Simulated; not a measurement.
Method: DFT PBE, scalar-relativistic, plane waves, PAW. All cells share a 420 eV cutoff and Γ-centred k meshes spaced at most about 0.3 Å⁻¹ (about 0.25 or finer for metals, 2π included). No spin polarisation.

These are static total energies at zero pressure.

**Question.** Order these relaxed structures of Ga₂GeTeSe by energy, lowest first, with the energy over the lowest of them.
A.

```
CELL_PARAMETERS angstrom
2.67854 -5.37818 0.00000
2.67854 5.37818 0.00000
0.00000 0.00000 5.57768
ATOMIC_POSITIONS crystal
Ga 0.24749 0.75251 0.00000
Ga 0.75251 0.24749 0.00000
Ge 0.00000 0.00000 0.00000
Te 0.50000 0.50000 0.50000
Se 0.50000 0.50000 0.00000
```

B.

```
CELL_PARAMETERS angstrom
2.78411 -5.76784 0.00000
2.78411 5.76784 0.00000
0.00000 0.00000 5.59314
ATOMIC_POSITIONS crystal
Ga 0.26383 0.73617 0.50000
Ga 0.73617 0.26383 0.50000
Ge 0.00000 0.00000 0.00000
Te 0.00000 0.00000 0.50000
Se 0.50000 0.50000 0.50000
```

C.

```
CELL_PARAMETERS angstrom
5.26312 0.00000 0.00000
0.00000 5.26312 0.00000
0.00000 0.00000 5.27758
ATOMIC_POSITIONS crystal
Ga 0.00000 0.50000 0.50000
Ga 0.50000 0.00000 0.50000
Ge 0.50000 0.50000 0.00000
Te 0.00000 0.00000 0.00000
Se 0.50000 0.50000 0.50000
```

D.

```
CELL_PARAMETERS angstrom
3.79663 0.00000 0.00000
0.00000 3.79663 0.00000
0.00000 0.00000 8.54447
ATOMIC_POSITIONS crystal
Ga 0.50000 0.50000 0.69309
Ga 0.50000 0.50000 0.02301
Ge 0.50000 0.50000 0.38755
Te 0.00000 0.00000 0.26997
Se 0.00000 0.00000 0.77756
```

**Answer.** D (0 meV/atom), C (312 meV/atom), A (384 meV/atom), B (493 meV/atom). Forms: D P4mm; C P4/mmm; A Cmmm; B Cmmm. All come from invented guesses.

Spin–orbit coupling, which can matter for Te, is left out. Cells relaxed within their symmetry can be saddle points. Some candidate types were left out of the draw beforehand, so a known form may be missing.
